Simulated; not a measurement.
# ReO3-type CrO3

The computed numbers are results of PBE, scalar-relativistic (no spin polarisation) in a plane-wave PAW code at 420 eV, Γ-centred 10×10×10 mesh, 0.05 eV Gaussian smearing; PAW files: the program's generated set soft_2.

```yaml
crystal:
  lattice:
    - [3.60663, 0.00000, 0.00000]
    - [0.00000, 3.60663, 0.00000]
    - [0.00000, 0.00000, 3.60663]
  atoms:
    - { symbol: Cr, position: [0.00000, 0.00000, 0.00000] }
    - { symbol: O, position: [0.50000, 0.00000, 0.00000] }
    - { symbol: O, position: [0.00000, 0.00000, 0.50000] }
    - { symbol: O, position: [0.00000, 0.50000, 0.00000] }
```

This is a trial structure; measured cells of the compound in the Crystallography Open Database are in space group Ama2. The ideal cubic cell shuts out tilts of the octahedra, which such structures often take.

The run above is the reference. The same cell was run again with other input settings; several of them aren't fit for production, so the rows show the settings' effect and aren't properties of the material.

```tsv
keys changed	outcome	ΔE (meV/atom)	P (GPa)	gap on the mesh (eV)	cell moment (μB)	largest force component (eV/Å)	SCF iterations	rough core-seconds	new warnings
none (reference)	converged	0.0	0.0	metal	–	0.000	–	–	–
kpoints.mp_grid.grid: [10, 10, 10] → [5, 5, 5]; scf.mixing.algorithm: "msr1"; scf.mixing.beta: 0.5; scf.occupations.method: "gaussian" → "fermi_dirac"; scf.occupations.width: 0.05 → 0.2	converged	-9.3	0.4	metal	–	0.000	7	0.5	–
scf.occupations.method: "gaussian" → "methfessel_paxton"; scf.occupations.width: 0.05 → 0.025; basis.ecutwfc: 420 → "36.7 Ry"; scf.initial_density.chi_scale: 0.1	converged	-4.4	0.0	metal	–	0.000	11	2.9	–
crystal.symmetry: {"detect": false}; hamiltonian.dispersion: "d3bjatm"	converged	–	0.0	metal	–	0.000	8	25	dispersion switch in reach
basis.ecutwfc: 420 → "550 eV"; kpoints.mp_grid.shift: [0.5, 0.5, 0.5]	converged	-9.0	-0.2	metal	–	0.000	8	1.2	–
kpoints.mp_grid.shift: [0.5, 0.5, 0.5]	converged	-4.1	-0.2	metal	–	0.000	7	0.8	–
basis.xc_grid: 2	converged	0.0	0.0	metal	–	0.000	8	1.8	–
scf.n_extra_bands: 4	converged	0.0	0.0	metal	–	0.000	8	1.2	–
```

These changes also left energy (to 0.1 meV/atom), pressure, gap, moment and forces as in the reference: scf.eigensolver.kind: "davidson".

ΔE is the energy with the smearing extrapolated to zero. It is left out where the change alters the Hamiltonian or the spin treatment. The varied runs start from atomic densities (corrected by the program's trained start where that serves), with the default search for lower states unless a row changes it.

What happens with these changes: basis.ecutwfc: 420 → "500 eV"?

outcome converged, ΔE (meV/atom) -4.4, P (GPa) 0.0, gap on the mesh (eV) metal, largest force component (eV/Å) 0.000, SCF iterations 8, rough core-seconds 1.5.

Changing scf.eigensolver.kind only steers the path to self-consistency, so the energy stays within 0.5 meV/atom.

Of the reference: Spin polarisation wasn't allowed in this run, so with an open shell this may not be the ground state. Compounds of this kind are often insulators, so the metal found may come from the functional, which lacks a U or exact exchange, or from the structure.

Hardware used for the timed runs behind this: 2 threads of AMD EPYC 9R45 (Zen 5). The hosts were shared, and the program was a development build.
